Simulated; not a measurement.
A 6-atom cell of HfSnO4 built on the cubic fluorite structure (relaxed group P4/mmm) was relaxed with 3 functionals, cell and atoms free, the symmetry of the start kept (meshes: PBE 8×8×6, r2SCAN 6×6×4, PBEsol 6×6×4). Values at 0 K without nuclear motion; spin polarisation is off, and the phase may be a hypothetical one.

The PBEsol result:
```yaml
crystal:
  lattice:
    - [3.58421, 0.00000, 0.00000]
    - [0.00000, 3.58421, 0.00000]
    - [0.00000, 0.00000, 5.06927]
  atoms:
    - { symbol: Hf, position: [0.00000, 0.00000, 0.00000] }
    - { symbol: O, position: [0.00000, 0.50000, 0.75088] }
    - { symbol: O, position: [0.00000, 0.50000, 0.24912] }
    - { symbol: Sn, position: [0.50000, 0.50000, 0.50000] }
    - { symbol: O, position: [0.50000, 0.00000, 0.24912] }
    - { symbol: O, position: [0.50000, 0.00000, 0.75088] }
```

The symmetry is P4/mmm (No. 123, tetragonal); conventional cell a = 3.584 Å, c = 5.069 Å, 10.85 Å³ an atom. Hf is surrounded by 8 O at 2.19 Å; O is surrounded by 2 Hf at 2.19 Å and 2 Sn at 2.20 Å; Sn is surrounded by 8 O at 2.20 Å.

Q: How does the cell change with PBE?

A: a = 3.624 Å, c = 5.124 Å; the volume differs by +3.3 % from PBEsol's. Around Hf lie 8 O at 2.22 Å; around O lie 2 Hf at 2.22 Å and 2 Sn at 2.22 Å; around Sn lie 8 O at 2.22 Å.

Q: What lattice does r2SCAN give?

A: a = 3.583 Å, c = 5.069 Å; the volume differs by -0.1 % from PBEsol's. Around Hf lie 8 O at 2.19 Å; around O lie 2 Sn at 2.19 Å and 2 Hf at 2.19 Å; around Sn lie 8 O at 2.19 Å.

Q: Held at the r2SCAN cell, what mean stress does PBE find, and does its sign point to its own minimum?

A: Yes. PBE +7.70 GPa, and its relaxed volume is +3.4 % from r2SCAN's. Compression counts positive, so a positive stress asks for a larger cell.

Wall time of the runs with 6 atoms in the input: PBE band structure, 5.1 s; PBEsol relaxation, 12 s; r2SCAN relaxation, 22 s; PBE relaxation, 29 s. They ran on 2 threads of AMD EPYC 7R13 (Zen 3). Launch command: `dft run input.yaml --threads 2 --pin off --max-ram 29491MiB --backend cpu --events-out ev --progress --plain --runs-dir out`. The times give a sense of scale, and aren't a controlled comparison. The hosts were shared, and the program was a development build.
